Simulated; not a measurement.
# Polymorphs of AlB5N6

Theory: DFT PBE, scalar-relativistic, plane waves, PAW. All cells share a 420 eV cutoff and Γ-centred k meshes spaced at most about 0.3 Å⁻¹ (2π included). No spin polarisation.

Formation energies are uncorrected and refer to the elements' standard structures at the same level (N₂ as a molecule).

Temperature and zero-point effects are left out. Larger cells and other orderings weren't all tried, so the list isn't exhaustive. Weakly bound directions are ill-defined at this level, which has no dispersion term (P-6m2 at 12.1 Å³/atom, P-6m2 at 13.7 Å³/atom), and this can change margins and order among such cells. Kohn–Sham gaps at this level usually fall short of measured ones.

Invented guesses were relaxed alike, and ends that match in structure were merged. ΔE counts from the first row. Coordination counts N atoms around Al and B (those within 1.25 times the shortest such distance or 1.15 times the sum of covalent radii). The ends were matched against large subsets of the Crystallography Open Database and the Materials Project, so a missing match doesn't prove that a structure is unreported.

```
#                         reached from  type and space group  atoms  Å³/atom  coordination  ΔE (meV/atom)  gap on mesh (eV)  in databases
1         B/Al ordered on a cell of BN       P-6m2 (No. 187)     12     12.1     Al 3, B 3              0              3.44      no match
2         B/Al ordered on a cell of BN       P-6m2 (No. 187)     12     13.7     Al 3, B 3              1              3.28      no match
3  Al and B ordered on rock salt sites       P-3m1 (No. 164)     12      5.9     Al 6, B 6           1121              1.14      no match
```

The first two are tied within the noise. The first: Space group P-6m2 (No. 187), hexagonal, a = 2.648 Å, c = 23.845 Å. Around Al lie 3 N at 1.53 Å; B on a site of symmetry 3m has 3 N at 1.53 Å; B on a second site of symmetry 3m has 3 N at 1.53 Å; B on a site of symmetry -6m2 has 3 N at 1.53 Å; N on a site of symmetry 3m is surrounded by 3 B at 1.53 Å; 3 more sites not described. Its energy over the elements is −0.719 eV/atom. A negative formation energy is needed for stability but isn't enough: competing phases decide. An observed structure of this formula, if there is one, may be missing.

```cif
data_structure
_symmetry_space_group_name_H-M 'P 1'
_symmetry_Int_Tables_number 1
_cell_length_a 2.6485
_cell_length_b 2.6485
_cell_length_c 23.8447
_cell_angle_alpha 90.000
_cell_angle_beta 90.000
_cell_angle_gamma 120.000
_cell_volume 144.85
loop_
_atom_site_label
_atom_site_type_symbol
_atom_site_fract_x
_atom_site_fract_y
_atom_site_fract_z
_atom_site_occupancy
Al1 Al 0.00000 0.00000 0.00000 1
B1 B 0.00000 0.00000 0.67231 1
B2 B 0.00000 0.00000 0.32770 1
B3 B 0.33333 0.66667 0.84520 1
B4 B 0.33333 0.66667 0.15480 1
B5 B 0.33333 0.66667 0.50000 1
N1 N 0.00000 0.00000 0.84511 1
N2 N 0.00000 0.00000 0.15488 1
N3 N 0.00000 0.00000 0.50000 1
N4 N 0.33333 0.66667 0.67231 1
N5 N 0.33333 0.66667 0.00000 1
N6 N 0.33333 0.66667 0.32770 1
```

The second: Space group P-6m2 (No. 187), hexagonal, a = 2.648 Å, c = 27.052 Å. Around Al lie 3 N at 1.53 Å; B on a site of symmetry 3m has 3 N at 1.53 Å; B on a site of symmetry -6m2 is surrounded by 3 N at 1.53 Å; around N on a site of symmetry 3m lie 3 B at 1.53 Å; 4 more sites not described. Counting N atoms around Al and B, the first and the second both have Al 3, B 3. Cells relaxed within their symmetry can be saddle points.
